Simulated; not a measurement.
input.yaml

```yaml
crystal:
  lattice:
    - [-1.6862883839, 1.6862883839, 1.6862883839]
    - [1.6862883839, -1.6862883839, 1.6862883839]
    - [1.6862883839, 1.6862883839, -1.6862883839]
  atoms:
    - { symbol: Nb, position: [0.0, 0.0, 0.0] }
hamiltonian:
  xc: rpbe
  pseudopotentials:
    kind: paw
    paw:
      Nb: "pseudopotentials/Nb.paw"
basis:
  ecutwfc: 420
  fft_grid_basis: typed
kpoints:
  mp_grid: { grid: [22, 22, 22], shift: [0, 0, 0] }
magnetization:
  spin_polarized: false
scf:
  occupations: { method: fermi_dirac, width: 0.1 }
output:
  stress: true
```

Output

```
Engine: dft, aarch64-unknown-linux-gnu
Pseudopotentials: kind: paw
Pseudopotential: Nb, paw, valence charge 13, recommended cutoff 420 eV (normal) 
Functional definition: RPBE
  parameter kappa = 0.804
  parameter beta = 0.06672455060314922
  exchange = rpbe_x(kappa = kappa, mu = beta*pi^2/3)
  correlation = pbe_c(beta = beta)
Crystal: 1 atoms, lattice volume = 19.180 Å³
Basis set: ecut = 420 eV, 369 PW (Γ)
Bands: 11, of which v1, the nominal top of the filled ones, is band 7 counted from 1 (6 counted from 0)
Symmetry: 48 space group operations
Space group: Im-3m (ITA 229), of the structure as read, at distance tolerance 2.7e-5 Å
k-points: 328 of 10648
Non-local potential: Nb, projectors of the file, l = 0: 3, l = 1: 2, l = 2: 2, l = 3: 1
PAW form: soft (Blöchl's): semilocal exchange-correlation on the pseudo side does not see the compensation charge
PAW frozen core: Nb, regenerated for the run's functional, and the local potential with it (the file was generated under x = pbe(κ = 0.804, μ = 0.2195149727645171), c = pbe(β = 0.06672455060314922))
PAW one-centre angular grid: Nb, 590 points (default); XC on 64 Gauss nodes
Initial density: superposition of atomic densities (neutral atoms: chi_scale 0, normalization atom), corrected by the library's trained network
Initial wavefunctions: pseudopotential atomic-orbital guess
Functional: x = rpbe, c = pbe(β = 0.06672455060314922)
SCF iter   1: F=—  HF=-4559.192347 eV  |F-HF|=—  |Δ(HF+E_count)|=         —  Δρ=3.09e-3  dr2=1.19e-3  ethr=1.77e-3  ⟨swp⟩=5.0  Hψ=20917  notcnv=0
SCF iter   2: F=—  HF=-4559.192361 eV  |F-HF|=—  |Δ(HF+E_count)|=   1.43e-5  Δρ=1.36e-3  dr2=1.47e-4  ethr=9.13e-6  ⟨swp⟩=2.6  Hψ=8060  notcnv=0
SCF iter   3: F=—  HF=-4559.192440 eV  |F-HF|=—  |Δ(HF+E_count)|=   7.88e-5  Δρ=4.40e-4  dr2=1.75e-5  ethr=1.13e-6  ⟨swp⟩=1.0  Hψ=3595  notcnv=0
SCF iter   4: F=—  HF=-4559.192450 eV  |F-HF|=—  |Δ(HF+E_count)|=   9.97e-6  Δρ=2.40e-5  dr2=1.88e-8  ethr=1.35e-7  ⟨swp⟩=2.3  Hψ=5444  notcnv=0
iter 5 did not close the SCF: its close was put off for the readings that it lacked (scf_convergence_deferred on its scf_iter line)
SCF iter   5: F=-4559.192450 eV  HF=-4559.192450 eV  |F-HF|=4.01e-10  |Δ(HF+E_count)|=   1.70e-8  Δρ=3.21e-6  dr2=8.99e-10  ethr=1.45e-10  ⟨swp⟩=2.1  Hψ=5616  notcnv=0
SCF iter   6: F=-4559.192450 eV  HF=-4559.192450 eV  |F-HF|=2.55e-11  |Δ(HF+E_count)|=  4.84e-10  Δρ=9.61e-7  dr2=6.32e-11  ethr=6.91e-12  ⟨swp⟩=1.0  Hψ=10395  notcnv=0
SCF 1 converged in 6 iterations: F = -4559.192450 eV  dr2 = 6.32e-11
SCF converged after 6 iterations
Free energy (F): -4559.192450 eV
Harris-Foulkes:  -4559.192450 eV  (|F-HF|=2.55e-11)
Internal energy: -4559.140846 eV  (E = F + TS)
E sigma→0 (E₀):  -4559.166648 eV
Entropy (-TS):   -0.051605 eV (-51.605 meV/atom)
Fermi energy:    16.614601 eV
--- Per-component energies (eV) ---
  E_band       = -83.200503
  E_kinetic    = 392.784408
  E_local      = -729.145862  (includes V_loc(G=0)·N_el)
  E_nonlocal   = 118.748580
  E_hartree    = 226.542138
  E_xc         = -175.150153
  E_vxc        = -212.073824  (∫ρ·V_xc dr)
  E_paw        = -3079.858661  (= ΣΔE_a)
  E_vpaw       = -106.598104  (= ΣTr[D̂ρ^β])
  E_aug_tail   = 0.000006  (compensation charges beyond the density's cutoff)
  E_ewald      = -1312.975373
  E_core_change = -0.085928  (= ΣΔE_core)
  E_smearing   = -0.051605  (= −TS)
  E_closure    = 0.000000  (closes the sum)
  Σ components = -4559.192450   (vs F -4559.192450, Δ=0.00e0)
--- Stress (GPa, compression-positive) ---
       -5.680731      -0.000000      -0.000000
       -0.000000      -5.680731       0.000000
        0.000000      -0.000000      -5.680731
  P = ⅓ Tr σ = -5.6807 GPa (-56.807 kbar)
```

Time and hardware: a run of the RPBE equation of state behind this took 1.7 s of wall time on 4 threads (processor not recorded). The program was a development build.
